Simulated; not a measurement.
The calculation used DFT PBE, scalar-relativistic, plane waves, PAW. All cells share a 420 eV cutoff and Γ-centred k meshes spaced at most about 0.3 Å⁻¹ (about 0.25 or finer for metals, 2π included). No spin polarisation.

All energies are static (0 K, no zero-point motion).

Two relaxed structures of Ga2SbP3:

A. Space group P-6m2 (No. 187), hexagonal, a = 4.459 Å, c = 7.099 Å. Around Ga lie 6 P at 2.99 Å, 1 Ga at 3.05 Å, 3 P at 3.28 Å and 3 Sb at 3.28 Å; Sb has 3 P at 2.57 Å and 6 Ga at 3.28 Å; around P on its first site lie 3 P at 2.57 Å and 6 Ga at 2.99 Å; around P on its second site lie 3 Sb at 2.57 Å and 6 Ga at 3.28 Å; around P on its third site lie 3 P at 2.57 Å and 6 Ga at 2.99 Å.

B. Space group P6/mmm (No. 191), hexagonal, a = 6.250 Å, c = 3.520 Å. Around Ga lie 6 P at 2.52 Å, 5 Ga at 3.52–3.61 Å and 3 Sb at 3.61 Å; Sb is surrounded by 2 Sb at 3.52 Å, 12 P at 3.59 Å and 6 Ga at 3.61 Å; P is surrounded by 4 Ga at 2.52 Å, 4 P at 3.12 Å, 2 P at 3.52 Å and 4 Sb at 3.59 Å.

Problem. Which form is favoured at zero pressure, and by what margin per atom?

Solution. A is lower, by 63 meV/atom. A has space group P-6m2 (No. 187), 20.4 Å³/atom and no gap on its mesh; B has space group P6/mmm (No. 191), 19.8 Å³/atom and no gap. The shortest distance is 2.57 Å (Sb–P and P–P) in A and 2.52 Å (Ga–P) in B. Even the lower one lies +0.43 eV/atom against the reference forms of the elements (uncorrected), so neither is stable at this level. Both come from invented guesses. The lowest form computed isn't among them: it has space group P6_3/mmc (No. 194), 23.0 Å³/atom and lies 188 meV/atom below the best shown.

Spin–orbit coupling, which can matter for Sb, is left out. Cells relaxed within their symmetry can be saddle points. Some types were kept out of the candidates beforehand, so the set may lack a known form.
